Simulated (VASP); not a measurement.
# Ir, self-consistent run: which settings are enough?

Ir, I4/mmm (no. 139), 1 atom in the cell. OptB86b-vdW; PAW potentials Ir (PBE set). VASP 6.6.1.

Wanted: stress within 1 GPa.

What the run is for: stress.

POSCAR:
```
Ir
1.0
    0.0000000000      1.9156000000      1.9347560000
    1.9156000000      0.0000000000      1.9347560000
    1.9156000000      1.9156000000      0.0000000000
Ir
1
Direct
    0.0000000000      0.0000000000      0.0000000000
```

The series start from Plane-wave cutoff (eV): 270; Smearing width (eV): 0.1; k-point mesh: 16 × 16 × 16; Bands in all (NBANDS): 14; Electronic algorithm: ALGO=Normal; Support grid and gradient cutoff: ADDGRID=False GGA_COMPAT=False. Each series keeps the choices made before it, and each single choice may use up half of a tolerance.

## Plane-wave cutoff (eV)

| Plane-wave cutoff (eV) | Stress, largest deviation (GPa) | SCF iterations | Time (s) |
|---|---|---|---|
| 170 | 56.9 | 12 | 8.9 |
| 210 | 3.9 | 12 | 13 |
| 240 | 0.1 | 11 | 10 |
| 270 | 0.7 | 11 | 17 |
| 320 | 0.7 | 11 | 21 |
| 370 | 0.1 | 11 | 34 |
| 440 | 0.1 | 11 | 42 |
| 550 | 0.0 | 11 | 60 |
| 600 (reference) | 0.0 | 11 | 57 |

Chosen: 370, the loosest value from which every tighter one stays within half of the tolerance.

## Smearing width (eV)

| Smearing width (eV) | Stress, largest deviation (GPa) | SCF iterations | Time (s) |
|---|---|---|---|
| 0.4 | 0.1 | 11 | 38 |
| 0.3 | 0.1 | 11 | 40 |
| 0.2 | 0.1 | 11 | 37 |
| 0.15 | 0.1 | 11 | 33 |
| 0.1 | 0.1 | 11 | 34 |
| 0.05 (reference) | 0.0 | 11 | 36 |

Chosen: 0.4.

These runs use the 16 × 16 × 16 mesh, and narrower widths need denser meshes.

## k-point mesh

| k-point mesh | Stress, largest deviation (GPa) | SCF iterations | Time (s) |
|---|---|---|---|
| 5 × 5 × 5 | 5.3 | 11 | 8.6 |
| 7 × 7 × 7 | 1.3 | 11 | 12 |
| 9 × 9 × 9 | 1.2 | 12 | 16 |
| 11 × 11 × 11 | 0.6 | 12 | 21 |
| 13 × 13 × 13 | 0.4 | 12 | 27 |
| 16 × 16 × 16 | 0.4 | 11 | 38 |
| 19 × 19 × 19 | 0.2 | 12 | 56 |
| 23 × 23 × 23 | 0.2 | 11 | 78 |
| 27 × 27 × 27 (reference) | 0.0 | 12 | 117 |

Chosen: 13 × 13 × 13.

## Bands in all (NBANDS)

| Bands in all (NBANDS) | Stress, largest deviation (GPa) | SCF iterations | Time (s) |
|---|---|---|---|
| 6 | 0.0 | 12 | 14 |
| 7 | 0.0 | 12 | 15 |
| 9 | 0.0 | 11 | 16 |
| 11 | 0.0 | 11 | 18 |
| 14 | 0.0 | 12 | 27 |
| 23 (reference) | 0.0 | 12 | 32 |

Chosen: 6.

## Electronic algorithm

| Electronic algorithm | Stress, largest deviation (GPa) | SCF iterations |
|---|---|---|
| ALGO=Normal | 0.0 | 12 |
| ALGO=Fast | 0.1 | 16 |
| ALGO=VeryFast | 0.1 | 19 |
| ALGO=All ISEARCH=1 | 0.0 | 13 |
| ALGO=All ISEARCH=0 | 0.0 | 13 |
| ALGO=Damped TIME=0.4 | 0.0 | 21 |
| ALGO=Damped TIME=0.1 | 0.1 | 35 |
| ALGO=Old Fast | 0.0 | 16 |

Chosen: ALGO=Normal.

## Support grid and gradient cutoff

| Support grid and gradient cutoff | Stress, largest deviation (GPa) | SCF iterations |
|---|---|---|
| ADDGRID=False GGA_COMPAT=False | 0.0 | 12 |
| ADDGRID=True GGA_COMPAT=False | 0.0 | 12 |
| ADDGRID=False GGA_COMPAT=True | 0.0 | 12 |

Chosen: ADDGRID=False GGA_COMPAT=True; it ran faster than the first row here, though the host's load varied.

## All choices together

| Input | Stress, largest deviation (GPa) |
|---|---|
| the program's defaults (naive) | 3.5 |
| chosen settings | 0.3 |
| reference settings throughout | 0.0 |

The tolerance is met.

Values of the reference run: Stress: 6.182, 0, 0, 0, 6.182, 0, 0, 0, 2.576 GPa.

## The input

INCAR:
```
GGA      = MK             # functional
LUSE_VDW = T            
AGGAC    = 0.0          
PARAM1   = 0.1234       
PARAM2   = 1.0          
ISMEAR   = 2              # smearing method
SIGMA    = 0.4            # smearing width, eV
LWAVE    = F              # write WAVECAR
LCHARG   = F              # write CHGCAR
ISIF     = 2              # what is computed and relaxed
PREC     = Accurate       # precision mode
LASPH    = T              # aspherical terms in the spheres
LREAL    = F              # projectors in reciprocal space
ALGO     = Normal         # electronic algorithm
EDIFF    = 1E-6           # SCF threshold, eV
NELM     = 120            # most SCF steps
GGA_COMPAT= T            
ENCUT    = 370            # plane-wave cutoff, eV
NBANDS   = 6              # bands
ADDGRID  = F             
```

KPOINTS:
```
Automatic mesh
0
Gamma
  13 13 13
  0 0 0
```

Commands:
```
cat potpaw_PBE.64/Ir/POTCAR > POTCAR
mpirun -np 1 vasp_std > vasp.out
```

The chosen input took VASP 6.6.1 9.6 s on 1 core (Intel Xeon 6975P-C (Granite Rapids)), a shared host.

## An input that fails: tetrahedra on too few k points

VASP's message: IBZKPT: tetrahedron method fails for NKPT<4. NKPT = 1.

k mesh: 16 × 16 × 16 becomes 1 × 1 × 1.

Changes against the starting input:
```
- ISMEAR = 2
- NELM = 120
+ ISMEAR = -5
+ NELM = 51
```
